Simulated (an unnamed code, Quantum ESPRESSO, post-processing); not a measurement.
# Gate doping of honeycomb SiC, 1 layer, part 6 of 7

Aim: where the induced charge goes and how the bands change when honeycomb SiC, 1 layer is doped by a gate.

Quantum ESPRESSO 7.5; plane-wave DFT, PBE, GBRV ultrasoft pseudopotentials; geometry by the unnamed code with PAW datasets.

So far. Step 14 (Bands along a path: charge -0.0499 e against a gate): Along this path the valence top lies at K and the conduction bottom at M.

## (19) Bands along a path: charge -0.0999 e against a gate

Contents of g3.bands.in:

```
&control
  prefix = 'g3.bands'
  outdir = './out'
  pseudo_dir = './pseudo'
  calculation = 'bands'
  tefield = .true.
  dipfield = .true.
  gate = .true.
/
&system
  ibrav = 0
  nat = 2
  ntyp = 2
  ecutwfc = 40
  ecutrho = 200
  occupations = 'smearing'
  smearing = 'fd'
  degauss = 0.004
  edir = 3
  emaxpos = 0.251636
  eopreg = 0.01
  eamp = 0.0
  zgate = 0.263636
  block = .true.
  block_1 = 0.172727
  block_2 = 0.354545
  block_height = 2.0
  tot_charge = -0.0999
  nbnd = 10
/
&electrons
  conv_thr = 1e-07
  mixing_beta = 0.4
  electron_maxstep = 120
  mixing_mode = 'local-TF'
/
ATOMIC_SPECIES
  C   12.0110  c_pbe_v1.2.uspp.F.UPF
  Si  28.0850  si_pbe_v1.uspp.F.UPF
CELL_PARAMETERS angstrom
  3.09662402706188 0.00000000000000 -0.00000000000000
  -1.54831201353094 2.68175507340486 0.00000000000000
  -0.00000000000000 0.00000000000000 22.00000000000000
ATOMIC_POSITIONS crystal
  C   0.666666666667 0.333333333333 0.500000495141
  Si  0.333333333333 0.666666666667 0.499999504859
K_POINTS crystal_b
4
  0.0000000000 0.0000000000 0.0000000000 14
  0.5000000000 0.0000000000 0.0000000000 14
  0.3333333333 0.3333333333 0.0000000000 14
  0.0000000000 0.0000000000 0.0000000000 1
```

On the command line:

```console
$ cp -r out/g3.save out/g3.bands.save
$ cp out/g3.xml out/g3.bands.xml
$ OMP_NUM_THREADS=1 mpirun -n 2 pw.x -nk 2 -in g3.bands.in > g3.bands.out
```

The program printed:

```text
[banner, memory and clock lines left out]
Program PWSCF v.7.5 starts
[citation notice left out]

[...]
Message from routine setup:
[...]
bravais-lattice index     =            0
     lattice parameter (alat)  =       5.8518  a.u.
     unit-cell volume          =    1232.8972 (a.u.)^3
     number of atoms/cell      =            2
     number of atomic types    =            2
     number of electrons       =         8.10
     number of Kohn-Sham states=           10
     kinetic-energy cutoff     =      40.0000  Ry
     charge density cutoff     =     200.0000  Ry
     Exchange-correlation= SLA  PW   PBE  PBE
                           (   1   4   3   4   0   0   0)

[...]
PseudoPot. # 1 for C  read from file:
     ./pseudo/c_pbe_v1.2.uspp.F.UPF
     Pseudo is Ultrasoft + core correction, Zval =  4.0
     Generated by new atomic code, or converted to UPF format
     Using radial grid of  721 points,  4 beta functions with:
                l(1) =   0
                l(2) =   0
                l(3) =   1
                l(4) =   1
     Q(r) pseudized with  8 coefficients,  rinner =    1.100   1.100   1.100

     PseudoPot. # 2 for Si read from file:
     ./pseudo/si_pbe_v1.uspp.F.UPF
     Pseudo is Ultrasoft + core correction, Zval =  4.0
     Generated by new atomic code, or converted to UPF format
     Using radial grid of  899 points,  6 beta functions with:
                l(1) =   0
                l(2) =   0
                l(3) =   1
                l(4) =   1
                l(5) =   2
                l(6) =   2
     Q(r) pseudized with  8 coefficients,  rinner =    0.900   0.900   0.900
                                                       0.900   0.900

     atomic species   valence    mass     pseudopotential
     C                 4.00    12.01100     C ( 1.00)
     Si                4.00    28.08500     Si( 1.00)

      6 Sym. Ops. (no inversion) found

                                    s                        frac. trans.

      isym =  1     identity

 cryst.   s( 1) = (     1          0          0      )
                  (     0          1          0      )
                  (     0          0          1      )

 cart.    s( 1) = (  1.0000000  0.0000000  0.0000000 )
                  (  0.0000000  1.0000000  0.0000000 )
                  (  0.0000000  0.0000000  1.0000000 )

      isym =  2     120 deg rotation - cryst. axis [0,0,1]

 cryst.   s( 2) = (     0          1          0      )
                  (    -1         -1          0      )
                  (     0          0          1      )

 cart.    s( 2) = ( -0.5000000 -0.8660254  0.0000000 )
                  (  0.8660254 -0.5000000  0.0000000 )
                  (  0.0000000  0.0000000  1.0000000 )

      isym =  3     120 deg rotation - cryst. axis [0,0,-1]

 cryst.   s( 3) = (    -1         -1          0      )
                  (     1          0          0      )
                  (     0          0          1      )

 cart.    s( 3) = ( -0.5000000  0.8660254  0.0000000 )
                  ( -0.8660254 -0.5000000  0.0000000 )
                  (  0.0000000  0.0000000  1.0000000 )

      isym =  4     inv. 180 deg rotation - cart. axis [1,0,0]

 cryst.   s( 4) = (    -1          0          0      )
                  (     1          1          0      )
                  (     0          0          1      )

 cart.    s( 4) = ( -1.0000000  0.0000000  0.0000000 )
                  (  0.0000000  1.0000000  0.0000000 )
                  (  0.0000000  0.0000000  1.0000000 )

      isym =  5     inv. 180 deg rotation - cryst. axis [0,1,0]

 cryst.   s( 5) = (     1          1          0      )
                  (     0         -1          0      )
                  (     0          0          1      )

 cart.    s( 5) = (  0.5000000  0.8660254  0.0000000 )
                  (  0.8660254 -0.5000000  0.0000000 )
                  (  0.0000000  0.0000000  1.0000000 )

      isym =  6     inv. 180 deg rotation - cryst. axis [1,1,0]

 cryst.   s( 6) = (     0         -1          0      )
                  (    -1          0          0      )
                  (     0          0          1      )

 cart.    s( 6) = (  0.5000000 -0.8660254  0.0000000 )
                  ( -0.8660254 -0.5000000  0.0000000 )
                  (  0.0000000  0.0000000  1.0000000 )

[...]
number of k points=    43  Fermi-Dirac smearing, width (Ry)=  0.0040
[...]
Dense  grid:    58861 G-vectors     FFT dimensions: (  27,  27, 192)

     Smooth grid:    42161 G-vectors     FFT dimensions: (  24,  24, 180)

     Adding charged plate to compensate the charge of the system - add_gatefield
     see PRB 89, 245406 (2014), works only for 2D systems perpendicular to z
                                i.e. 3rd lattice vector is (0,0,c)

        prefactor of the potential in [Ha a.u.]:    -0.021166
               position of the gate within cell:     0.26364
         ion-gate + gate-gate contribution to the total energy:    -2.511959
                         gate-gate contribution:     0.014651

        Adding potential to prevent charge spilling into region of the gate
        Potential is linearly increased and decreased within the first/last eopreg of block_size
        block_size =  0.18182 in units of unit cell length
        block_height =  2.00000 in Ry

     The potential is recalculated from file :
     ./out/g3.bands.save/charge-density

     negative rho (up, down):  6.970E-04 0.000E+00

     Adding external electric field

     Computed dipole along edir(3) :
        Elec. dipole         -0.8835 Ry au,         -2.2457 Debye
        Ion. dipole          -0.8909 Ry au,         -2.2643 Debye
        Dipole               -0.7178 Ry au,         -1.8246 Debye
        Dipole field         -0.0073 Ry au,

        Potential amp.        0.6023 Ry
        Total length         41.1582 bohr

     Starting wfcs are    8 randomized atomic wfcs +    2 random wfcs

     Band Structure Calculation
     Davidson diagonalization with overlap

     Computing kpt #:     1  of    22 on this pool

     Computing kpt #:     2  of    22 on this pool

     Computing kpt #:     3  of    22 on this pool

     Computing kpt #:     4  of    22 on this pool

     Computing kpt #:     5  of    22 on this pool

     Computing kpt #:     6  of    22 on this pool

     Computing kpt #:     7  of    22 on this pool

     Computing kpt #:     8  of    22 on this pool

     Computing kpt #:     9  of    22 on this pool

     Computing kpt #:    10  of    22 on this pool

     Computing kpt #:    11  of    22 on this pool

     Computing kpt #:    12  of    22 on this pool

     Computing kpt #:    13  of    22 on this pool

     Computing kpt #:    14  of    22 on this pool

     Computing kpt #:    15  of    22 on this pool

     Computing kpt #:    16  of    22 on this pool

     Computing kpt #:    17  of    22 on this pool

     Computing kpt #:    18  of    22 on this pool

     Computing kpt #:    19  of    22 on this pool

     Computing kpt #:    20  of    22 on this pool

     Computing kpt #:    21  of    22 on this pool

     Computing kpt #:    22  of    22 on this pool

     ethr =  1.23E-09,  avg # of iterations = 82.2

     End of band structure calculation

          k = 0.0000 0.0000 0.0000 (  5213 PWs)   bands (ev):

   -16.3679  -6.5878  -4.0217  -4.0217   0.0425   2.0160   2.4220   3.1327
     3.7598   4.5209

          k = 0.0357 0.0206 0.0000 (  5213 PWs)   bands (ev):

   -16.3469  -6.5657  -4.1194  -4.0476   0.0798   2.0410   2.4464   3.1568
     3.7968   4.5467

[...]
```

Read from the output:

- valence top, on the run's zero: -2.775 eV
- conduction bottom, on the run's zero: -0.3136 eV
- gap by band count: 2.461 eV

Band numbers count within the set of bands kept for display. The electronic bands at the labelled points (eV, zero at the Fermi level; # counts the bands kept):

```tsv
point	#1	#2	#3	#4	#5	#6	#7
Γ	-6.34	-3.78	-3.78	0.29	2.26	2.67	3.38
halfway	-6.95	-5.28	-4.64	1.41	2.89	3.23	3.77
M	-10.31	-5.30	-3.24	-0.07	1.37	5.24	6.34
halfway	-10.05	-6.71	-2.96	0.03	3.08	5.33	5.67
K	-9.69	-8.09	-2.53	-0.02	4.18	4.59	6.25
halfway	-7.30	-5.48	-4.94	1.94	2.71	4.02	4.18
Γ	-6.34	-3.78	-3.78	0.29	2.26	2.67	3.38
```

The electronic bands as a text plot (rows in eV, shown from -8.0 to 4.7 only):

```
    4.4 |          ****   *           ********   *************
    3.9 |************  ***           *        *     ********* ***
    3.4 |*****  *******             *          **       ***  ****
    2.8 |***********              **             ** *************
    2.3 |*****      *           **                 *       ******
    1.8 |           ******     *                 ** ****
    1.2 |       ****   *  *****                **       *
    0.7 |    ***        **                    *          *****
    0.2 |****             ********************                ***
   -0.3 |
   -0.9 |
   -1.4 |
   -1.9 |
   -2.5 |                             ******
   -3.0 |                    *********      ***
   -3.5 |                 ***                  **
   -4.0 |********      ***                       **        ******
   -4.6 |    *   ******                            *    *****
   -5.1 |     **   ************                     ****
   -5.6 |       ***            **                   **  ***
   -6.2 |******* **              **              ***    *  ******
   -6.7 |                          *           **     **
   -7.2 |          *                **        *     **
   -7.7 |           *                 **  ****     *
         Γ                   M           K                      Γ
```

An edge by band count lies at the Fermi level or within reach of the smearing, so that band is partly filled.

Along this path the valence top lies at K and the conduction bottom at M.

## (20) Induced charge

Table of planar mean by z:

```tsv
z (Å)	planar mean (e/Å³)
5	-4.3e-8
6	-1.1e-6
7	-1.9e-5
8	3.7e-4
9	0.00409
10	0.00912
11	-8.9e-4
12	6.3e-4
13	-5.0e-5
14	-1.1e-5
15	-8.0e-7
```

The running integral, electrons below z by z:

```tsv
z (Å)	running integral, electrons below z (e/Å²)
6	-4.3e-7
7	-7.9e-6
8	5.6e-5
9	0.00207
10	0.00981
11	0.0115
12	0.0120
13	0.0121
14	0.0120
15	0.0120
16	0.0120
17	0.0120
18	0.0120
19	0.0120
20	0.0120
21	0.0120
```

## (21) Projected density of states

projwfc.x splits the states by atom and orbital; the spilling says how much the atomic basis misses.

Contents of pdos.in:

```
&projwfc
  prefix = 'g3'
  outdir = './out'
  filpdos = 'pdos'
  Emin = -3.246
  Emax = 2.754
  DeltaE = 0.04
  ngauss = 0
  degauss = 0.005
/
```

On the command line:

```console
$ OMP_NUM_THREADS=1 mpirun -n 2 projwfc.x -in pdos.in > pdos.out
```

The program printed:

```text
[banner, memory and clock lines left out]
Program PROJWFC v.7.5 starts

          URL

     ./out/g3.save/

     IMPORTANT: XC functional enforced from input :
     Exchange-correlation= PBE
                           (   1   4   3   4   0   0   0)
     Any further DFT definition will be discarded
     Please, verify this is what you really want

     Adding charged plate to compensate the charge of the system - add_gatefield
     see PRB 89, 245406 (2014), works only for 2D systems perpendicular to z
                                i.e. 3rd lattice vector is (0,0,c)

        prefactor of the potential in [Ha a.u.]:    -0.021166
               position of the gate within cell:     0.26364
         ion-gate + gate-gate contribution to the total energy:    -2.511959
                         gate-gate contribution:     0.014651

        Adding potential to prevent charge spilling into region of the gate
        Potential is linearly increased and decreased within the first/last eopreg of block_size
        block_size =  0.18182 in units of unit cell length
        block_height =  2.00000 in Ry

     negative rho (up, down):  6.970E-04 0.000E+00

     Adding external electric field

     Computed dipole along edir(3) :
        Dipole               -0.7178 Ry au,         -1.8246 Debye
        Dipole field         -0.0073 Ry au,

        Potential amp.        0.6023 Ry
        Total length         41.1582 bohr

     Gaussian broadening (read from input): ngauss,degauss=   0    0.005000

     Calling projwave ....

  Problem Sizes
  natomwfc =            8
  nbnd     =           10
  nkstot   =           19
  npwx     =         2794
  nkb      =           26

     Atomic states used for projection
     (read from pseudopotential files):

     state #   1: atom   1 (C  ), wfc  1 (l=0 m= 1)
     state #   2: atom   1 (C  ), wfc  2 (l=1 m= 1)
     state #   3: atom   1 (C  ), wfc  2 (l=1 m= 2)
     state #   4: atom   1 (C  ), wfc  2 (l=1 m= 3)
     state #   5: atom   2 (Si ), wfc  1 (l=0 m= 1)
     state #   6: atom   2 (Si ), wfc  2 (l=1 m= 1)
     state #   7: atom   2 (Si ), wfc  2 (l=1 m= 2)
     state #   8: atom   2 (Si ), wfc  2 (l=1 m= 3)

[... projections of each state ...]
Lowdin Charges:

     Atom #   1: total charge =   5.0680, s =  1.1645,
     Atom #   1: total charge =   5.0680, p =  3.9035, pz=  1.3162, px=  1.2936, py=  1.2936,
     Atom #   2: total charge =   2.9300, s =  0.8542,
     Atom #   2: total charge =   2.9300, p =  2.0758, pz=  0.7362, px=  0.6698, py=  0.6698,
     Spilling Parameter:   0.0126
```

Numbers from this step:

- spilling of the projection: 0.0126

The density of states has structure finer than the step of the table below, so its rows give means over 0.2 eV, whole bins alone (the curve runs from -3.00 to 3.04 eV). Peaks (eV: height): 0.16: 2.6, 0.56: 2.16, 1.36: 1.82, 1.60: 1.61, 1.92: 2.65, 2.44: 1.82, 2.76: 2.96.

Gaussian width 0.005 Ry. Density of states against energy, zero at the Fermi level; means over each step:

```tsv
energy (eV)	density of states (states/eV a cell)
-2.8	0.833
-2.6	0.122
-2.4	0.0453
-2.2	0
-2.0	0
-1.8	0
-1.6	0
-1.4	0
-1.2	0
-1.0	0
-0.8	0
-0.6	0
-0.4	0
-0.2	0.0675
0.0	0.999
0.2	1.40
0.4	0.455
0.6	1.25
0.8	0.918
1.0	0.530
1.2	0.926
1.4	1.54
1.6	1.23
1.8	1.58
2.0	1.77
2.2	0.117
2.4	1.09
2.6	0.964
2.8	2.00
```

The atomic orbitals miss 1.3 % of the occupied states; for empty states the projections can miss much more.

On so few k points the sharp peaks and dips of the DOS are largely sampling.

[end of part 6 of 7]

[Logs are printed without paths, hosts, clocks, repeated set-up lines and the standing remarks that a program may print on its own settings, such as how far it seeks lower states.]

[Hosts, paths, dates, database ids (printed as entryN), source tags and the programs' standing remarks are cut or masked in the printed files.]

[Maps of the electrostatic potential energy from the unnamed code leave out the sawtooth potential of an applied field or a dipole correction, so their vacuum need not be flat; planar profiles and work functions include it.]
